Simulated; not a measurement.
An ordered 4-atom cell of LiTlS2 on the zincblende lattice (R3m), relaxed with r2SCAN. The symmetry is R3m (No. 160, trigonal); conventional cell a = 4.062 Å, c = 20.060 Å, 23.88 Å³ an atom. Li is surrounded by 4 S at 2.40–2.55 Å; Tl is surrounded by 4 S at 2.41–2.63 Å; S is surrounded by 3 Li at 2.40 Å and 1 Tl at 2.41 Å; S is surrounded by 1 Li at 2.55 Å and 3 Tl at 2.63 Å.

```
CELL_PARAMETERS angstrom
2.03077 1.17246 6.68655
-2.03077 1.17246 6.68655
0.00000 -2.34493 6.68655
ATOMIC_POSITIONS crystal
Li 0.00941 0.00941 0.00941
Tl 0.48937 0.48937 0.48937
S 0.36906 0.36906 0.36906
S 0.88216 0.88216 0.88216
```

3 runs of a plane-wave code on this cell differ in the functional (and in the settings that go with it). Levels are in eV from each run's valence top; v1 is the last filled band, c1 the first empty one.

Run A, mean stress -2.4 GPa (compression positive):

| point | v4 | v3 | v2 | v1 | c1 | c2 |
| --- | --- | --- | --- | --- | --- | --- |
| Γ | -1.25 | -0.61 | -0.07 | 0.00 | 0.00 | 4.59 |
| T | -1.18 | -1.18 | -0.14 | -0.14 | 1.07 | 4.63 |
| H₂ | -2.47 | -2.04 | -1.37 | -1.01 | 2.16 | 3.89 |
| L | -2.27 | -2.06 | -1.81 | -0.67 | 2.19 | 3.91 |

Run B, mean stress 0.0 GPa (compression positive):

| point | v4 | v3 | v2 | v1 | c1 | c2 |
| --- | --- | --- | --- | --- | --- | --- |
| Γ | -1.28 | -0.59 | 0.00 | 0.00 | 0.39 | 5.31 |
| T | -1.20 | -1.20 | -0.13 | -0.13 | 1.48 | 5.35 |
| H₂ | -2.48 | -2.01 | -1.35 | -1.01 | 2.57 | 4.42 |
| L | -2.24 | -2.09 | -1.81 | -0.65 | 2.59 | 4.44 |

Run C, mean stress +1.3 GPa (compression positive):

| point | v4 | v3 | v2 | v1 | c1 | c2 |
| --- | --- | --- | --- | --- | --- | --- |
| Γ | -1.24 | -0.60 | 0.00 | 0.00 | 0.12 | 4.83 |
| T | -1.17 | -1.17 | -0.13 | -0.13 | 1.21 | 4.88 |
| H₂ | -2.42 | -1.98 | -1.32 | -0.99 | 2.28 | 4.07 |
| L | -2.20 | -2.03 | -1.77 | -0.64 | 2.30 | 4.09 |

Question: Match the runs to LDA, PBE, r2SCAN.

Answer: A is LDA, B is r2SCAN, C is PBE. In order of the gap: LDA 0, PBE 0.12, r2SCAN 0.39 eV. The stress vanishes for r2SCAN, which relaxed the cell.

(Calculated; spin-unpolarised; the phase may be known or hypothetical.)

Spin-orbit coupling is left out; in compounds of Pb, Bi, Tl or Hg it can lower a gap by up to about 1 eV, split its edges or invert the bands.

Wall times with 4 atoms in the input: LDA single point, 12 s; PBE band structure, 19 s; r2SCAN single point, 40 s; r2SCAN relaxation, 62 s; PBE relaxation, 84 s. They ran on 2 threads (processor not recorded). Launch command: `dft run input.yaml --threads 2 --pin off --max-ram 2211MiB --backend cpu --events-out ev --progress --plain --runs-dir out`. The times give a sense of scale, and aren't a controlled comparison. The program was a development build.
